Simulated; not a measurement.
# Na started on a Si site next to a C vacancy in zincblende SiC, 63 atoms, charge 0

All numbers come from an electronic-structure code (PAW, plane waves, no spin–orbit coupling) at the single k point (¼, ¼, ¼) without its symmetry partners. The atoms were relaxed with PBEsol in a fixed cell; other functionals are single points on those atoms unless said otherwise. The valence top and gap of the host come from its small cell on a dense mesh, with the band extrema sought between the mesh points, lined up by the mean potential, PBEsol gap 1.24 eV, r²SCAN gap 1.71 eV.

Relaxed structure:

```
CELL_PARAMETERS angstrom
8.71371 0.00000 0.00000
0.00000 8.71371 0.00000
0.00000 0.00000 8.71371
ATOMIC_POSITIONS crystal
Si 0.99989 0.00026 0.99996
Si 0.99956 0.99993 0.49892
Si 0.99953 0.49933 0.99964
Si 0.00095 0.49946 0.49918
Si 0.49898 0.99990 0.99964
Si 0.49910 0.00132 0.49917
Si 0.49912 0.49947 0.00114
Si 0.24958 0.24994 0.99958
Si 0.24986 0.25022 0.50009
Si 0.24909 0.75080 0.00024
Si 0.24861 0.74826 0.49630
Si 0.75043 0.24945 0.00024
Si 0.74789 0.24898 0.49629
Si 0.74957 0.74992 0.00170
Si 0.75801 0.75837 0.49668
Si 0.24951 0.99975 0.24952
Si 0.24908 0.00055 0.75046
Si 0.25006 0.50081 0.25019
Si 0.24854 0.49696 0.74795
Si 0.75039 0.00051 0.24914
Si 0.74969 0.00184 0.74971
Si 0.74769 0.49657 0.24896
Si 0.75805 0.49702 0.75802
Si 0.99938 0.24988 0.24952
Si 0.00018 0.24944 0.75046
Si 0.00014 0.75075 0.24914
Si 0.00148 0.75005 0.74971
Si 0.50046 0.25043 0.25020
Si 0.49660 0.24890 0.74794
Si 0.49623 0.74806 0.24894
Si 0.49665 0.75842 0.75803
Na 0.52560 0.52601 0.52612
C 0.12465 0.12501 0.12467
C 0.12250 0.12287 0.62367
C 0.12250 0.62398 0.12254
C 0.12439 0.62526 0.62489
C 0.62362 0.12287 0.12254
C 0.62490 0.12475 0.62489
C 0.62479 0.62514 0.12466
C 0.37435 0.37471 0.12425
C 0.36023 0.36059 0.63822
C 0.37506 0.87648 0.12258
C 0.37570 0.87356 0.62327
C 0.87611 0.37542 0.12258
C 0.87319 0.37606 0.62327
C 0.87477 0.87513 0.12481
C 0.87554 0.87590 0.62724
C 0.37433 0.12438 0.37432
C 0.37502 0.12292 0.87622
C 0.36054 0.63822 0.36092
C 0.37581 0.62357 0.87320
C 0.87619 0.12282 0.37508
C 0.87481 0.12511 0.87484
C 0.87315 0.62354 0.37583
C 0.87548 0.62758 0.87559
C 0.12402 0.37469 0.37432
C 0.12255 0.37539 0.87622
C 0.12245 0.87656 0.37508
C 0.12475 0.87517 0.87484
C 0.63783 0.36092 0.36095
C 0.62321 0.37616 0.87320
C 0.62318 0.87351 0.37583
C 0.62722 0.87585 0.87559
```

Chemical potentials μ are those of reference phases of the elements at zero temperature by the same functional (the usual solids, diamond for C, grey Sn, and the molecules H2, N2, O2, F2, Cl2, Br2 and S8).

```csv
functional,E(defect) − E(host) − Σ nμ + q·E_VBM (eV),monopole (eV),alignment (eV),formation energy at E_F = VBM (eV),moment (μB),"wall time, shared host"
PBEsol,7.05,0.00,0.00,7.05,1.0,28 s on 8 threads of EPYC 9R45 (relaxation)
r²SCAN,7.40,0.00,0.00,7.40,1.0,22 s on 8 threads of EPYC 9R45
```

r²SCAN one-electron levels near the gap (the ten most localised at most), from the host's valence top:

```tsv
level (eV)	spin	filling	atoms sharing it	element of the atom with most weight
-0.15	up	1.00	20.7	spread
0.19	down	1.00	15.7	C
0.67	up	1.00	8.4	C
0.84	up	1.00	6.7	C
1.34	down	0.65	6.3	C
1.35	down	0.35	6.3	C
```

The charge may sit partly in a band of the host, at the cell's one k point and not at the band edge; then the formation energy is too high and the charge correction doesn't apply as it stands.

All elements are taken at their own reference at once; growth conditions shift these energies, within the limits that competing phases set.

One k point and a cell of this size can leave errors of several tenths of an eV in such numbers.

Sodium stays near the silicon site but shifts towards the empty carbon site, while its three remaining carbon neighbours move outward. This fits a large, essentially ionic Na⁺ that needs more room than silicon and forms no directed bonds. The high formation energies, 7.05 and 7.40 eV, reflect the loss of strong Si–C bonds, which sodium cannot replace.

By formal electron count, sodium on silicon leaves three holes and the carbon vacancy supplies two electrons, so one hole remains, in line with the moment of 1.0 μB. The spin-down levels at 1.34 and 1.35 eV, high in the r²SCAN gap and weighted most on carbon, share one electron. This suggests that the hole lies in a nearly degenerate pair of carbon dangling-bond orbitals. Such a pair is open to a Jahn–Teller distortion, which the fractional filling may have suppressed, leaving the nearly threefold geometry. Without energies for the separated sodium substitutional and carbon vacancy, the calculation doesn't show whether the two bind.
